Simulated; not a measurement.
Level of theory: DFT PBE, scalar-relativistic, plane waves, PAW. Settings: cutoff 420 eV, Γ-centred meshes spaced at most about 0.3 Å⁻¹, and about 0.25 Å⁻¹ or finer for metals (2π included), Gaussian smearing. No spin polarisation.

These are static total energies at zero pressure.

Two relaxed structures of Sn3C5:

1.

```
Sn C
1.0
     3.72925    0.00000    0.00000
     0.00000    3.72925    0.00000
     0.00000    0.00000    9.34430
Sn C
3 5
Direct
  0.50000 0.50000 0.18783
  0.50000 0.50000 0.81217
  0.00000 0.00000 0.50000
  0.00000 0.00000 0.14173
  0.00000 0.00000 0.85827
  0.00000 0.00000 0.00000
  0.50000 0.50000 0.42967
  0.50000 0.50000 0.57033
```

2.

```
Sn C
1.0
     4.72431    0.00000    0.00000
     0.00000    4.72431    0.00000
     0.00000    0.00000    4.72431
Sn C
3 5
Direct
  0.50000 0.00000 0.50000
  0.00000 0.50000 0.50000
  0.50000 0.50000 0.00000
  0.00000 0.00000 0.00000
  0.20182 0.79818 0.79818
  0.79818 0.20182 0.79818
  0.79818 0.79818 0.20182
  0.20182 0.20182 0.20182
```

**Question.** Which would you expect to be lower, and how large is the difference?

**Answer.** Cell 1 is lower, by 42 meV/atom. Cell 1 has space group P4/mmm (No. 123), 16.2 Å³/atom and no gap on its mesh; cell 2 has Sn and C ordered on diamond sites, space group P-43m (No. 215), 13.2 Å³/atom and no gap. Counting C atoms around Sn (those within 1.25 times the shortest such distance or 1.15 times the sum of covalent radii, 1.27 where that leaves under three; a plus sign parts nearer from farther groups; the shortest distance is added where it exceeds 1.18 times the sum of covalent radii; a slash parts the counts of unlike sites), cell 1 has Sn 1+4/8+2 from 2.7 Å and cell 2 has Sn 4. Cell 1 and cell 2 both hold C–C units of three or more atoms. The lower one is the more open, so pressure narrows the difference. Even the lower one lies +1.20 eV/atom against the reference forms of the elements (uncorrected), so neither is stable at this level. In cell 1, Sn on a site of symmetry 4mm has 1 C at 2.26 Å and 4 C at 2.67 Å; Sn on a site of symmetry 4/mmm has 8 C at 2.72 Å and 2 C at 3.35 Å; C on a site of symmetry 4mm has 1 C at 1.32 Å, 1 C at 2.65 Å and 4 Sn at 2.67 Å; 2 more sites not described. In cell 2, around Sn lie 4 C at 2.21 Å; C on a site of symmetry -43m is surrounded by 4 C at 1.65 Å; around C on a site of symmetry 3m lie 1 C at 1.65 Å and 3 Sn at 2.21 Å. Both come from invented guesses. The lowest form computed isn't among them: it has space group Cmmm (No. 65), 21.6 Å³/atom and lies 1.09 eV/atom below the best shown.

Cells relaxed within their symmetry can be saddle points. Some types were kept out of the candidates beforehand, so the set may lack a known form.
